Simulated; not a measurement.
Theory: DFT PBE, scalar-relativistic, plane waves, PAW. Several structures of Li2B3 from a search were relaxed, and the powder pattern of one of them was computed from 10° to 70° in 2θ (λ = 1.5406 Å).

Cu Kα1 powder pattern (kinematic, no thermal factors).
2θ (°) (relative intensity): 13.71 (100), 15.55 (1), 19.77 (2), 27.62 (3), 35.63 (1), 40.16 (2), 41.96 (1), 41.96 (8), 42.23 (2), 49.77 (2), 52.82 (3), 61.11 (1), 63.75 (2), 65.55 (1), 65.66 (1), 66.10 (3)

Task: Which structure gives it?
1.

```
Li B
1.0
     5.71959   -1.45876    0.00000
     5.71959    1.45876    0.00000
    -0.61706    0.00000    6.45465
Li B
4 6
Direct
  0.32211 0.32211 0.83712
  0.67789 0.67789 0.16288
  0.95256 0.95256 0.26095
  0.04743 0.04743 0.73905
  0.43055 0.43055 0.53608
  0.56945 0.56945 0.46392
  0.85506 0.85506 0.57569
  0.14494 0.14494 0.42431
  0.29213 0.29213 0.42504
  0.70787 0.70787 0.57496
```

2.

```
Li B
1.0
     0.00000    3.80226    4.28440
     2.45703    0.00000    4.28440
     2.45703    3.80226    0.00000
Li B
4 6
Direct
  0.75000 0.75000 0.75000
  0.25000 0.25000 0.25000
  0.79172 0.20828 0.79172
  0.20828 0.79172 0.20828
  0.20721 0.58925 0.79279
  0.41075 0.79279 0.58925
  0.79279 0.41075 0.20721
  0.58925 0.20721 0.41075
  0.79605 0.79605 0.20395
  0.20395 0.20395 0.79605
```

3.

```
Li B
1.0
     1.90045   -8.44663    0.00000
     1.90045    8.44663    0.00000
     0.00000    0.00000    3.08069
Li B
4 6
Direct
  0.29746 0.70254 0.25000
  0.70254 0.29746 0.75000
  0.56638 0.43362 0.25000
  0.43362 0.56638 0.75000
  0.97864 0.02136 0.25000
  0.02136 0.97864 0.75000
  0.15077 0.84923 0.25000
  0.84923 0.15077 0.75000
  0.86879 0.13121 0.25000
  0.13121 0.86879 0.75000
```

Result: 1. Its strongest line, at 2θ = 13.71°, has d = λ/(2 sin θ) = 6.455 Å and is the (0 0 1) reflection of the conventional C2/m cell with a = 11.439 Å, b = 2.918 Å, c = 6.484 Å, β = 95.5°. The others have their strongest lines at 23.4° (Fmmm); 24.0° (Cmcm). In energy it is the lowest of those shown.

These are computed cells and needn't be stable.

Run times: 3 of the runs behind this (PBE cell relaxation; inputs of 10 atoms) took 66 s to 4.8 min of wall time each, on one thread of Arm Neoverse V1. Launch command: `dft run input.yaml --threads 1 --pin off --max-ram 2560MiB --backend cpu --events-out ev --progress --plain --runs-dir out`. The hosts were shared, and the program was a development build.
